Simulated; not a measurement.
Method: DFT PBE, scalar-relativistic, plane waves, PAW. All cells share a 420 eV cutoff and Γ-centred k meshes spaced at most about 0.3 Å⁻¹ (about 0.25 or finer for metals, 2π included). No spin polarisation.

Each guess is relaxed in cell and atoms at zero pressure, on a coarse mesh first where it starts far from rest and then on a converged one. The steps can't lower the symmetry of the start, but it can rise. Energies are static (0 K, no zero-point motion).

Two unrelaxed guesses for Zr3SiF2:

Guess 1.

```
Zr Si F
1.0
     5.34887    0.00000    0.00000
    -2.67443    4.63225    0.00000
     0.00000    0.00000    3.52774
Zr Si F
3 1 2
Direct
  0.50000 0.50000 0.50000
  0.50000 0.00000 0.50000
  0.00000 0.50000 0.50000
  0.00000 0.00000 0.00000
  0.66667 0.33333 0.00000
  0.33333 0.66667 0.00000
```

Guess 2.

```
Zr Si F
1.0
     4.98383    0.00000    0.00000
    -2.49191    4.31612    0.00000
     0.00000    0.00000    8.25720
Zr Si F
6 2 4
Direct
  0.17249 0.34499 0.75000
  0.65501 0.82751 0.75000
  0.17249 0.82751 0.75000
  0.82751 0.65501 0.25000
  0.34499 0.17249 0.25000
  0.82751 0.17249 0.25000
  0.00000 0.00000 0.00000
  0.00000 0.00000 0.50000
  0.66667 0.33333 0.93661
  0.33333 0.66667 0.06339
  0.33333 0.66667 0.43661
  0.66667 0.33333 0.56339
```

Problem. Where do they end, and which end is lower?

Solution. Guess 2 ends lower, by 0.31 eV/atom. Guess 1: P6/mmm at 14.6 Å³/atom → P6/mmm at 16.9 Å³/atom; Guess 2: P6_3/mmc at 14.8 Å³/atom → P6_3/mmc at 22.9 Å³/atom. The shortest distance is 2.44 Å (Zr–F) in the end of guess 1 and 2.28 Å (Zr–F) in the end of guess 2. End of guess 1. Conventional cell: a = 5.683 Å, c = 3.621 Å. Zr has 4 F at 2.44 Å, 4 Zr at 2.84 Å and 4 Si at 3.37 Å; Si is surrounded by 6 F at 3.28 Å, 12 Zr at 3.37 Å and 2 Si at 3.62 Å; F is surrounded by 6 Zr at 2.44 Å, 3 F at 3.28 Å and 3 Si at 3.28 Å. End of guess 2. Conventional cell: a = 6.383 Å, c = 7.785 Å. Zr is surrounded by 2 F at 2.28 Å, 2 Si at 2.64 Å and 2 Zr at 3.09 Å; Si is surrounded by 6 Zr at 2.64 Å; F is surrounded by 3 Zr at 2.28 Å and 1 F at 2.52 Å.

Ends held by symmetry can be saddle points. Neither end is the lowest form computed: that has space group P-3m1 (No. 164) and lies 0.39 eV/atom below the better end. Some types were kept out of the candidates beforehand, so the set may lack a known form.
